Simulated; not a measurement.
The calculation used an electronic-structure code, DFT PBE, scalar-relativistic, plane waves, PAW. All cells share a 420 eV cutoff and Γ-centred k meshes spaced about 0.3 Å⁻¹ or finer (0.25 for metals, 2π included). Collinear spin where magnetic atoms keep a moment.

All energies are static (0 K, no zero-point motion).

Two forms of Gd2YN3 were relaxed alike.

A. (ferromagnetic moments up to 6.9 μB)

```
CELL_PARAMETERS angstrom
3.50574 0.00000 0.00000
-1.75287 3.03606 0.00000
0.00000 0.00000 8.59143
ATOMIC_POSITIONS crystal
Y 0.00000 0.00000 0.00000
Gd 0.33333 0.66667 0.33189
Gd 0.66667 0.33333 0.66810
N 0.66667 0.33333 0.16402
N 0.33333 0.66667 0.83598
N 0.00000 0.00000 0.50000
```

B. (ferromagnetic moments up to 6.9 μB)

```
CELL_PARAMETERS angstrom
3.03641 -5.25917 0.00000
3.03641 5.25917 0.00000
-2.02398 0.00000 5.72673
ATOMIC_POSITIONS crystal
Y 0.83332 0.16668 0.00000
Y 0.16668 0.83332 0.00000
Gd 0.33313 0.66687 0.50000
Gd 0.66687 0.33313 0.50000
Gd 0.50000 0.50000 0.00000
Gd 0.00000 0.00000 0.50000
N 0.91791 0.58263 0.24791
N 0.41737 0.08209 0.75209
N 0.58263 0.91791 0.24791
N 0.08209 0.41737 0.75209
N 0.24737 0.24737 0.24796
N 0.75263 0.75263 0.75204
```

Task: Which form is favoured at zero pressure, and by what margin per atom?

Result: They are level within the accuracy (under 1 meV/atom apart). A has Y and Gd ordered on rock salt sites, space group P-3m1 (No. 164), 15.2 Å³/atom and no gap on its mesh; B has Y and Gd ordered on rock salt sites, space group C2/m (No. 12), 15.2 Å³/atom and no gap. Counting N atoms around Gd and Y (those within 1.25 times the shortest such distance or 1.15 times the sum of covalent radii, 1.27 where that leaves under three), A and B both have Gd 6, Y 6. Both come from trial cells of a structure search.

The k mesh leaves some 4 meV/atom of noise in the energy of each metallic cell. The 4f shell of Gd is treated without a Hubbard U, which places its levels poorly. Another magnetic order may lie lower. Cells relaxed within their symmetry can be saddle points.

Wall-clock times, where recorded: PBE phonon run, 8.6 min on 3 threads; PBE cell relaxation (2 runs, 6 to 12 atoms), 5.9 to 17 min each on one thread. They ran on Intel Xeon Platinum 8259CL (Skylake/Cascade Lake). Launch command of the longest: `dft run input.yaml --threads 1 --pin off --max-ram 2560MiB --backend cpu --events-out ev --progress --plain --runs-dir out`. Each time covers all that its run computed. The hosts were shared, so the times are rough. The program was a development build.
